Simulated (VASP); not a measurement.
# MgO, surface energy: which settings are enough?

MgO, slab, 14 atoms in the cell. PBE; PAW potentials Mg, O (PBE set). VASP 6.6.1.

Wanted: surface energy within 0.02 J/m²; top spacing change within 0.8 % of the bulk spacing; face levels within 0.05 eV.

Crystal: MgO, Fm-3m; Vacuum (Å): 12; k-point spacing in the plane (1/Å): 0.35; Face: (1 1 0).

Face levels: vacuum level at each face, counted from the valence top.

The series start from free planes on each face: 2; EDIFFG: -0.02; SCF threshold EDIFF (eV): 1e-6; ionic algorithm: IBRION 2; LREAL: .FALSE.; Cutoff ENCUT (eV): 525; atomic planes: 7. Each series keeps the choices made before it, and each single choice may use up half of a tolerance. Times cover all steps of a run.

## Free planes on each face

| Free planes on each face | Surface energy (J/m²) | Top spacing change (% of the bulk spacing) | Face levels, largest deviation (eV) | Time (s) |
|---|---|---|---|---|
| 1 | 2.215 | -7.84 | 0.157 | 414 |
| 2 | 2.178 | -8.94 | 0.021 | 474 |
| all (reference) | 2.175 | -9.09 | 0.000 | 554 |

Chosen: 2, the loosest value from which every tighter one stays within half of the tolerance.

## EDIFFG

| EDIFFG | Surface energy (J/m²) | Top spacing change (% of the bulk spacing) | Face levels, largest deviation (eV) | Time (s) |
|---|---|---|---|---|
| -0.1 | 2.179 | -8.96 | 0.004 | 352 |
| -0.05 | 2.179 | -8.89 | 0.006 | 452 |
| -0.02 | 2.178 | -8.94 | 0.003 | 474 |
| -0.01 | 2.178 | -8.99 | 0.001 | 726 |
| -0.005 (reference) | 2.178 | -9.00 | 0.000 | 708 |

Chosen: -0.1.

## SCF threshold EDIFF (eV)

| SCF threshold EDIFF (eV) | Surface energy (J/m²) | Top spacing change (% of the bulk spacing) | Face levels, largest deviation (eV) | Time (s) |
|---|---|---|---|---|
| 0.0001 | 2.179 | -8.98 | 0.027 | 280 |
| 1e-5 | 2.179 | -8.82 | 0.013 | 361 |
| 1e-6 | 2.179 | -8.96 | 0.001 | 352 |
| 1e-7 (reference) | 2.179 | -8.96 | 0.000 | 393 |

Chosen: 1e-5.

## Ionic algorithm

| Ionic algorithm | Surface energy (J/m²) | Top spacing change (% of the bulk spacing) | Face levels, largest deviation (eV) | Time (s) |
|---|---|---|---|---|
| IBRION 2 | 2.179 | -8.82 | 0.000 | 361 |
| IBRION 1 | 2.179 | -9.34 | 0.002 | 271 |
| IBRION 1, MAXMIX 40 | 2.179 | -9.32 | 0.025 | 234 |
| IBRION 2, POTIM 0.2 | 2.179 | -8.81 | 0.006 | 325 |
| IBRION 3 | 2.179 | -8.95 | 0.049 | 383 |

Chosen: IBRION 2; no other choice that stays within half of the tolerance saves 30 % of the time.

## LREAL

| LREAL | Surface energy (J/m²) | Top spacing change (% of the bulk spacing) | Face levels, largest deviation (eV) | Time (s) |
|---|---|---|---|---|
| .FALSE. | 2.179 | -8.82 | 0.000 | 361 |
| Auto | 2.179 | -8.90 | 0.006 | 334 |

Chosen: .FALSE..

## All choices together

| Input | Surface energy (J/m²) | Top spacing change (% of the bulk spacing) | Face levels, largest deviation (eV) | Time (s) |
|---|---|---|---|---|
| chosen settings | 2.179 | -8.82 | 0.038 | 361 |
| reference settings throughout | 2.175 | -9.09 | 0.000 | 900 |

The chosen settings stay within the tolerance of the reference run, but the reference itself isn't shown to be converged in: Cutoff ENCUT (eV), atomic planes.

Values of the reference run: Face levels: 4.648, 4.648 eV.

## The input

INCAR.step1:
```
PREC = Accurate
ENCUT = 525
EDIFF = 1E-5
ISMEAR = 0
SIGMA = 0.05
LREAL = False
LASPH = True
ALGO = Normal
NELM = 120
LWAVE = False
LCHARG = False
GGA = PE
KPAR = 8
```

INCAR.step3, as INCAR.step1 but for:
```
+ LVHAR = True
+ LVACPOTAV = True
+ LDIPOL = True
+ IDIPOL = 3
+ DIPOL = 0.5 0.5 0.5
+ IBRION = 2
+ NSW = 80
+ EDIFFG = -0.1
+ ISIF = 2
```

KPOINTS.step1:
```
Automatic mesh
0
Gamma
  6 5 35
  0 0 0
```

KPOINTS.step2:
```
Automatic mesh
0
Gamma
  6 5 1
  0 0 0
```

POSCAR.step1:
```
MgO
1.0
    3.0016855190      0.0000000000      0.0000000000
    0.0000000000      4.2450243709      0.0000000000
    1.5008427594      2.1225121854      1.5008427594
Mg O
1 1
Direct
    0.0000000000      0.0000000000      0.0000000000
    0.0000000000      0.5000000000      0.0000000000
```

POSCAR.step2:
```
MgO
1.0
    3.0016855190      0.0000000000      0.0000000000
    0.0000000000      4.2450243709      0.0000000000
    0.0000000000      0.0000000000     21.0050565549
Mg O
7 7
Direct
    0.2500000000      0.2500000000      0.2856455056
    0.7500000000      0.7500000000      0.3570970037
    0.2500000000      0.2500000000      0.4285485019
    0.7499999999      0.7500000000      0.5000000000
    0.2499999999      0.2500000000      0.5714514981
    0.7499999999      0.7500000000      0.6429029963
    0.2499999999      0.2500000000      0.7143544944
    0.2500000000      0.7500000000      0.2856455056
    0.7500000000      0.2500000000      0.3570970037
    0.2500000000      0.7500000000      0.4285485019
    0.7499999999      0.2500000000      0.5000000000
    0.2499999999      0.7500000000      0.5714514981
    0.7499999999      0.2500000000      0.6429029963
    0.2499999999      0.7500000000      0.7143544944
```

POSCAR.step3:
```
MgO
1.0
    3.0016855190      0.0000000000      0.0000000000
    0.0000000000      4.2450243709      0.0000000000
    0.0000000000      0.0000000000     21.0050565549
Mg O
7 7
Selective dynamics
Direct
    0.2500000000      0.2500000000      0.2856455056  T T T
    0.7500000000      0.7500000000      0.3570970037  T T T
    0.2500000000      0.2500000000      0.4285485019  F F F
    0.7499999999      0.7500000000      0.5000000000  F F F
    0.2499999999      0.2500000000      0.5714514981  F F F
    0.7499999999      0.7500000000      0.6429029963  T T T
    0.2499999999      0.2500000000      0.7143544944  T T T
    0.2500000000      0.7500000000      0.2856455056  T T T
    0.7500000000      0.2500000000      0.3570970037  T T T
    0.2500000000      0.7500000000      0.4285485019  F F F
    0.7499999999      0.2500000000      0.5000000000  F F F
    0.2499999999      0.7500000000      0.5714514981  F F F
    0.7499999999      0.2500000000      0.6429029963  T T T
    0.2499999999      0.7500000000      0.7143544944  T T T
```

Commands (each step's output is kept before the next begins):
```
cat potpaw_PBE.64/Mg/POTCAR potpaw_PBE.64/O/POTCAR > POTCAR
cp INCAR.step1 INCAR
cp KPOINTS.step1 KPOINTS
cp POSCAR.step1 POSCAR
mpirun -np 8 vasp_std > vasp.out
rm WAVECAR CHG
cp KPOINTS.step2 KPOINTS
cp POSCAR.step2 POSCAR
mpirun -np 8 vasp_std > vasp.out
rm WAVECAR CHG
cp INCAR.step3 INCAR
cp POSCAR.step3 POSCAR
mpirun -np 8 vasp_std > vasp.out
```

Limits: The face is cut as in the bulk; no reconstruction is tried; band edges are those on the mesh, and even and odd meshes hold different points.

The chosen input took VASP 6.6.1 361 s on 8 cores (Intel Xeon Platinum 8259CL @ 2.50GHz (Skylake/Cascade Lake)), a shared host.

## An input that fails: ionic steps asked for in every step of the chain, without IBRION and POTIM

VASP's message: Fatal error! IBRION=0, but no entry for POTIM on file INCAR. MUST be specified!.

k-point spacing in the plane (1/Å): 0.35 becomes 0.9.

Changes against the starting input:
```
- ISMEAR = 0
+ ISMEAR = -5
+ NSW = 30
```
